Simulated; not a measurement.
# RaI2: finding the volume of zero pressure

One table from this session's results is given with a row withheld; the runs are named, their logs left out.

Computed with an electronic-structure code (DFT r2SCAN, scalar-relativistic, plane waves, PAW, unless a step's input says otherwise).

### The system as given

It takes space group P-3m1 (No. 164, trigonal). Conventional cell: a = 5.582 Å, b = 5.582 Å, c = 9.004 Å, α = 90.00°, β = 90.00°, γ = 120.00°. Ra (site symmetry -3m) has 6 I at 3.94 Å as nearest neighbours. I (site symmetry 3m) is surrounded by 3 Ra at 3.94 Å.

As a file:

```
CELL_PARAMETERS angstrom
5.58172 0.00000 0.00000
-2.79086 4.83391 0.00000
0.00000 0.00000 9.00447
ATOMIC_POSITIONS crystal
Ra 0.00000 0.00000 0.00000
I 0.33333 0.66667 0.25200
I 0.66667 0.33333 0.74800
```

Set-up of the first run:

File input.yaml:

```yaml
crystal:
  lattice:
    - [5.581716729, 0.0, 0.0]
    - [-2.7908583646, 4.8339084841, 0.0]
    - [0.0, 0.0, 9.0044675535]
  atoms:
    - { symbol: Ra, position: [0.0, 0.0, 0.0] }
    - { symbol: I, position: [0.3333333333, 0.6666666667, 0.252] }
    - { symbol: I, position: [0.6666666667, 0.3333333333, 0.748] }
basis:
  ecutwfc: 600
  ecutrho_ratio: 5
kpoints:
  mp_grid: { grid: [6, 6, 2] }
hamiltonian:
  xc: r2scan
scf:
  occupations: { method: gaussian, width: 0.1 }
output:
  forces: true
  stress: true
  eigenvalues: true
relax:
  adjacent_minimum: "off"
  f_tol: 0.03
  max_steps: 40
  cell: { stress_tol: 0.3, fix: [volume] }
```

Launch:

```sh
dft run input.yaml --threads 2 --pin off --max-ram 5632MiB --backend cpu --events-out ev --progress --plain --runs-dir out
```

Among the steps run: Coarse mesh, 80.98 Å³/atom; Coarse mesh, 80.66 Å³/atom; Fine mesh, 80.66 Å³/atom; Fine mesh, 80.34 Å³/atom.

One of the session's tables, all rows but one given; the rest of the session is left out.

It belongs to the step «Pressure against volume». 

```
 mesh  volume (Å³/atom)  pressure (GPa)
6×6×2            80.985               ?
6×6×2            80.661           -0.02
6×6×4            80.661           -0.02
6×6×4            80.338            0.00
```

Q: Estimate the row for 6×6×2, 80.985 from the others.

The run gave: pressure (GPa): -0.07. In the column «pressure (GPa)» it is the lowest.

Timing: 4 timed runs behind this (r2SCAN fixed-volume relaxation; inputs of 3 atoms) took 36 s to 2 min of wall time each, on 2 threads of Intel Xeon Platinum 8259CL (Skylake/Cascade Lake). The hosts were shared with other jobs. The program was a development build.
